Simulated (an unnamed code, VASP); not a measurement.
## B9H2N9 in VASP and in the unnamed code

```
B N H
1.0
     7.53000    0.00000    0.00000
    -3.76500    6.52117    0.00000
     0.00000    0.00000   12.00000
B N H
9 9 2
Direct
  0.99306 0.99718 0.06948
  0.99302 0.33049 0.06973
  0.99306 0.66384 0.06949
  0.32630 0.99712 0.06948
  0.32634 0.33047 0.06958
  0.32634 0.66382 0.06959
  0.65970 0.99716 0.06974
  0.65970 0.33049 0.06974
  0.65973 0.66384 0.06957
  0.21525 0.10827 0.06933
  0.21525 0.44160 0.06966
  0.21526 0.77493 0.06935
  0.54856 0.10826 0.06979
  0.54859 0.44162 0.06969
  0.54859 0.77492 0.06969
  0.88192 0.10827 0.06973
  0.88192 0.44161 0.06974
  0.88197 0.77496 0.06941
  0.02121 0.84529 0.31691
  0.13384 0.90199 0.33029
```

Alike in both runs: functional PBE; dispersion D3(BJ); k mesh 2 × 2 × 1; occupations gaussian, width 0.05 eV; no spin polarisation.

The unnamed code relaxed the structure, and its values are those at the end. VASP's run is a single point on that final structure, the one shown.

```csv
,VASP,unnamed code
version,VASP 6.6.1,unnamed code
potentials or method,"VASP PAW PBE potentials, release 64 (B, N, H)","scalar-relativistic, plane waves, PAW"
plane-wave cutoff (eV),520,420
valence electrons in the cell,74,74
```

```tsv
	VASP	unnamed code	unnamed code less VASP
gap on the k mesh at the Fermi level (eV)	4.66	4.66	+0.003
rms of the force components (eV/Å)	0.008	0.006	-0.0020
dispersion energy (meV/atom)	-72.6	-72.6	-0.01
```

The functional is the same, so the differences come from potentials, cutoffs and numerics. The unnamed code warned: «xc_potential_rough_in_thin_density».

Caveats: the k mesh is coarse (spacing up to 0.48 Å⁻¹), so the values aren't converged. As with any semilocal functional, this PBE gap is likely too small.

Run times:

- unnamed code: 97 s of wall time on 1 thread (processor not recorded), started by `dft run input.yaml --threads 1 --pin off --max-ram 3072MiB --backend cpu --events-out ev --progress --plain --runs-dir out`.

Each run was timed once on a host shared with other jobs, which can slow it. The unnamed code's time covers its whole relaxation, of 18 steps. The unnamed code was a development build. These times show the scale of the cost.
